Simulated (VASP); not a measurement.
Wanted: the native input for a VASP 6.6.1 run.

| Quantity | Value |
| --- | --- |
| Task | relaxation of the atoms |
| Functional | LDA |
| Potentials or basis | VASP PAW LDA potentials, release 64 (Al, O) |
| Cutoff | 450 eV |
| k mesh | 3 × 3 × 1 |
| Occupations | fermi-dirac, width 0.05 eV |
| Spin | no spin polarisation |
| Further INCAR settings | ALGO = Normal; EDIFF = 1e-06; IBRION = 2; EDIFFG = -0.01; NSW = 60 |

The structure of Al2O3 lies in POSCAR:

```
Al2O3
1.0
    4.7590000000      0.0000000000      0.0000000000
   -2.3795000000      4.1214148966      0.0000000000
    0.0000000000      0.0000000000     23.9910000000
Al O
12 18
Direct
    0.0000000000      0.0000000000      0.3296962983
    0.0000000000      0.0000000000      0.7605528229
    0.6666666667      0.3333333333      0.5101945407
    0.6666666667      0.3333333333      0.3995563381
    0.3333333333      0.6666666667      0.6906927831
    0.3333333333      0.6666666667      0.5800545805
    0.0000000000      0.0000000000      0.4898054593
    0.0000000000      0.0000000000      0.6004436619
    0.6666666667      0.3333333333      0.6703037017
    0.6666666667      0.3333333333      0.2394471771
    0.3333333333      0.6666666667      0.3093072169
    0.3333333333      0.6666666667      0.4199454195
    0.3062400000      0.0000000000      0.2743771970
    0.0000000000      0.3062400000      0.2743771970
    0.6937600000      0.6937600000      0.2743771970
    0.9729066667      0.3333333333      0.4548754394
    0.6666666667      0.6395733333      0.4548754394
    0.3604266667      0.0270933333      0.4548754394
    0.6395733333      0.6666666667      0.6353736818
    0.3333333333      0.9729066667      0.6353736818
    0.0270933333      0.3604266667      0.6353736818
    0.6937600000      0.0000000000      0.5451245606
    0.0000000000      0.6937600000      0.5451245606
    0.3062400000      0.3062400000      0.5451245606
    0.3604266667      0.3333333333      0.7256228030
    0.6666666667      0.0270933333      0.7256228030
    0.9729066667      0.6395733333      0.7256228030
    0.0270933333      0.6666666667      0.3646263182
    0.3333333333      0.3604266667      0.3646263182
    0.6395733333      0.9729066667      0.3646263182
```

The input as run:

INCAR

```
  ALGO = Normal
  EDIFF = 1E-6
  EDIFFG = -0.01
  ENCUT = 450
  GGA = CA
  IBRION = 2
  ISIF = 2
  ISMEAR = -1
  LASPH = T
  LCHARG = F
  LREAL = F
  LWAVE = F
  NELM = 80
  NSW = 60
  PREC = Accurate
  SIGMA = 0.05
```

KPOINTS

```
k-points
0
Gamma
  3 3 1
```

Potentials or basis: VASP PAW LDA potentials, release 64 (Al, O).

Launch:

```console
$ cat potpaw_LDA.64/Al/POTCAR potpaw_LDA.64/O/POTCAR > POTCAR
$ mpirun -np 1 vasp_std > vasp.out
```

Results of the run:

- Energy gained by relaxing: 164.3 meV/atom
- Ionic steps: 28
- Largest force after relaxing: 0.009 eV/Å
- Band gap on the k mesh: 4.91 eV, direct

Caveat: the k mesh is coarse (spacing up to 0.51 Å⁻¹), so the values aren't converged.

It took 27 min on 1 thread of Intel(R) Xeon(R) 6975P-C (Granite Rapids), on a shared host, peak memory 0.44 GiB.
